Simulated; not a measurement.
# GaF2: from a trial structure to a relaxed crystal

Theory: DFT PBE, scalar-relativistic, plane waves, PAW. Cutoff 420 eV, Γ-centred k mesh, Gaussian smearing, no spin polarisation in the final step.

GaF2 was placed on the quartz structure type (P3_121, No. 152), with Ga in place of Si, F in place of O, at a guessed volume.

```
Ga F
1.0
     5.34001    0.00000    0.00000
    -2.67000    4.62458    0.00000
     0.00000    0.00000    5.87477
Ga F
3 6
Cartesian
  2.4831 0.0000 1.9583
  -1.2416 2.1504 3.9165
  1.4285 2.4742 0.0000
  1.4899 1.2579 1.2513
  3.5057 0.6613 3.2096
  3.0144 2.7054 5.1678
  0.3444 1.9192 4.6234
  -1.1801 3.3667 2.6652
  0.8357 3.9633 0.7069
```

Steps on the 6×6×4 mesh (9 atoms). 12 of 17 steps are shown, and the free energy counts from the last. Trial steps that were taken back and renewals of the plane-wave basis can be among the rows.

| step | ΔF (meV/atom) | V (Å³/atom) | P (GPa) | largest force component (eV/Å) |
| --- | --- | --- | --- | --- |
| 1 | 737.8 | 16.12 | 36.07 | 2.276 |
| 2 | 360.2 | 18.60 | 16.53 | 1.208 |
| 4 | 157.6 | 19.99 | 0.49 | 0.226 |
| 5 | 139.4 | 19.11 | -1.87 | 0.162 |
| 7 | 99.4 | 17.76 | -1.41 | 0.196 |
| 8 | 63.0 | 17.25 | -1.44 | 0.433 |
| 10 | 59.8 | 15.12 | -7.29 | 1.381 |
| 11 | 11.0 | 15.20 | -2.07 | 0.219 |
| 13 | -3.0 | 14.01 | 0.00 | 0.013 |
| 14 | 0.3 | 14.01 | -0.51 | 0.012 |
| 16 | -0.6 | 13.82 | 0.13 | 0.029 |
| 17 | 0.0 | 13.82 | 0.06 | 0.029 |

A final relaxation ran on a 12×12×8 mesh. The relaxed crystal, P3_121 (No. 152):

Space group P3_121 (No. 152). a = 5.122 Å, b = 5.122 Å, c = 5.465 Å, α = 90.00°, β = 90.00°, γ = 120.00°
| atom | site | symmetry | x | y | z |
| --- | --- | --- | --- | --- | --- |
| Ga | 3a | .2. | 0.2698 | 0.0000 | 0.3333 |
| F | 6c | 1 | 0.5024 | 0.4380 | 0.2436 |

```yaml
Volume_per_atom: 13.79 Å³
Density: 4.32 g/cm³
Energy_over_the_elements: -2.07 eV/atom
Gap_on_the_12×12×8_mesh: 0 eV (a metal)
```

Formation energies are uncorrected and refer to the elements' standard structures at the same level (F₂ as a molecule).

The final run used a 12×12×8 mesh on its 9-atom cell and 0.10 eV smearing. For metals, differences of a few meV/atom aren't resolved.

A structure relaxed within its symmetry needn't be a true minimum.

Cost: 3 runs of about 18 core-minutes in all, on Arm Neoverse V1 (shared hosts).